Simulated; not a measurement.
A series in volume per atom on SbAs

Periodic Kohn-Sham DFT of a crystal at fixed atoms; pressure and stress are positive in compression; the energy is the free energy less that of spherical unpolarised free atoms; site moments are those in the method's own spheres, positive along +z. The results are calculated, by an electronic-structure code.

Cell of the first row (space group Fm-3m, No. 225):
```
cell vectors (Å)
   0.0000     2.8646     2.8646
   2.8646     0.0000     2.8646
   2.8646     2.8646     0.0000
atoms (fractions of the cell vectors)
Sb  0.00000  0.00000  0.00000
As  0.50000  0.50000  0.50000
```

Settings of every row: method all-electron LAPW; functional PBE; relativity scalar; k mesh 11x11x11; filling fermi-dirac; smearing width 0.05 eV; basis error target 1 meV/atom; nucleus gaussian.

Atom start moment: 0 on all atoms.

Limits: no spin-orbit coupling on heavy atoms; the cell comes from a prototype or a list of computed structures and needn't be the stable phase.

```csv
row,volume per atom (Å³),energy less free atoms (eV/atom),pressure (GPa)
1,23.508,-4.3234,4.771
2,24.245,-4.3393,2.212
3,24.995,-4.3444,0.023
4,25.745,?,?
5,26.494,-4.3278,-3.366
```

Question: what energy less free atoms and pressure should row 4 give?

Worked fit of energy less free atoms. Take u = (V_r/V)^(2/3) − 1 with V_r = 24.62 Å³ an atom, which is twice the finite (Eulerian) strain; such expansions in the strain, on which the Birch-Murnaghan equation of state is built, carry the rest volume and the bulk modulus. The shown rows have u = 0.03129, 0.01029, -0.01003, -0.04773. Least squares give energy less free atoms = −4.34312 + 0.2531 × u + 12.03 × u² eV/atom; a straight line predicts inner rows, each left out in turn, worse (root mean square 0.012 against 0.00012 eV/atom). The rows lie off it by 0.0000, -0.0001, 0.0000, 0.0000. Its lowest point lies at u = -0.0105, or V = 25.01 Å³ an atom, and the curvature there gives the bulk modulus at fixed shape and fractions, B = (4/9)(1 + u)² E″(u)/V = 67.1 GPa. The withheld row has u = -0.02935, so the fit gives −4.34312 + 0.2531 × (-0.02935) + 12.03 × (-0.02935)² = -4.3402 eV/atom.

The calculation gave -4.3401 eV/atom. The fit lies 0.0001 eV/atom (0.48 % of the column's range) below it, one unit of the last digit.

Worked fit of pressure. Take u = (V_r/V)^(2/3) − 1 with V_r = 24.62 Å³ an atom, which is twice the finite (Eulerian) strain; such expansions in the strain, on which the Birch-Murnaghan equation of state is built, carry the rest volume and the bulk modulus. The shown rows have u = 0.03129, 0.01029, -0.01003, -0.04773. Least squares give pressure = 1.0711 + 108.183 × u + 319.26 × u² GPa; a straight line predicts inner rows, each left out in turn, worse (root mean square 0.31 against 0.012 GPa). The rows lie off it by 0.002, -0.006, 0.005, -0.001 (root mean square 0.0041 GPa). The pressure vanishes at u = -0.0102, or V = 25 Å³ an atom, and there the bulk modulus at fixed shape and fractions is B = −V dP/dV = (2/3)(1 + u) dP/du = 67.1 GPa. The withheld row has u = -0.02935, so the fit gives 1.0711 + 108.183 × (-0.02935) + 319.26 × (-0.02935)² = -1.829 GPa.

The calculation gave -1.814 GPa. The fit lies 0.015 GPa (0.18 % of the column's range) below it; its largest miss of a shown row is 0.006 GPa.

Run times: 5 timed runs behind this (inputs of 2 atoms) needed 12 to 19 s of wall time each (median 14 s), on one thread (processor not recorded). The program was a development build.
